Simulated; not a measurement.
## Calculated field gradients at the nuclei for V2O3

The cell is a COD entry whose atoms were relaxed with PBE, the cell held.

Space group C2/c (No. 15); a = 8.6096, b = 5.0027, c = 5.5432 Å, β = 122.98°.

| site | Wyckoff | site symmetry | x | y | z |
| --- | --- | --- | --- | --- | --- |
| V | 8f | 1 | 0.4096 | 0.2486 | 0.9743 |
| O5 | 8f | 1 | 0.8387 | 0.9131 | 0.2472 |
| O9 | 4e | 2 | 0.5000 | 0.0721 | 0.7500 |

One atom of each set is listed; the run and its k-mesh use a cell of 10 atoms with edges of 4.98, 4.98, 5.54 Å.

All values are calculated (DFT, PBEsol, plane waves and PAW, scalar-relativistic, collinear spin, 420 eV cutoff, Γ-centred 9×9×8 k-points, Fermi–Dirac smearing 0.05 eV), not measured. Start moments as typed (μB): 2 on each V, none on the rest.

Conventions: |V_zz| ≥ |V_yy| ≥ |V_xx|, η = (V_xx − V_yy)/V_zz, C_Q = eQV_zz/h.

⁵¹V: I = 7/2, Q = -52.00 mb; 17O: I = 5/2, Q = -25.58 mb. Nuclear quadrupole moments: year-2017 set (Pyykkö).

```
site  atoms         first shell  V_xx, V_yy, V_zz (10²¹ V/m²)     η  C_Q (MHz)
   V      4  6 O at 1.97–2.08 Å             0.22, 1.47, -1.69  0.74       2.12
  O5      4  4 V at 1.97–2.08 Å             1.37, 2.26, -3.62  0.25       2.24
  O9      2  4 V at 2.00–2.05 Å             1.94, 2.18, -4.12  0.06       2.55
```

At this cell the PBEsol pressure is -14 GPa, so with PBEsol the cell would shrink if it were relaxed. Runs of this kind can end above the lowest electronic state. With no gap above 0.1 eV, as in a metal, the gradients converge slowly in k; expect changes of a tenth or more on a denser mesh. Semilocal functionals can leave a metal where correlation in the d or f shell opens a gap in the real compound, and that would change the values at and beside V. Measured V2O3 orders antiferromagnetically, but in this run all moments are parallel, as the start or the cell imposes: fields and spin densities carried over to other atoms belong to this order alone, and gaps, moments and gradients can differ too.

The run behind this (10 atoms in its input) took 39 s (wall time) on 4 threads of Intel Xeon Platinum 8488C (Sapphire Rapids), with a peak memory of 1.6 GiB. The command was `dft run input.yaml --threads 4 --pin off --max-ram 8192MiB --backend cpu --events-out ev --progress --plain --runs-dir out`. The host was shared, so the time is rough. The program was a development build.
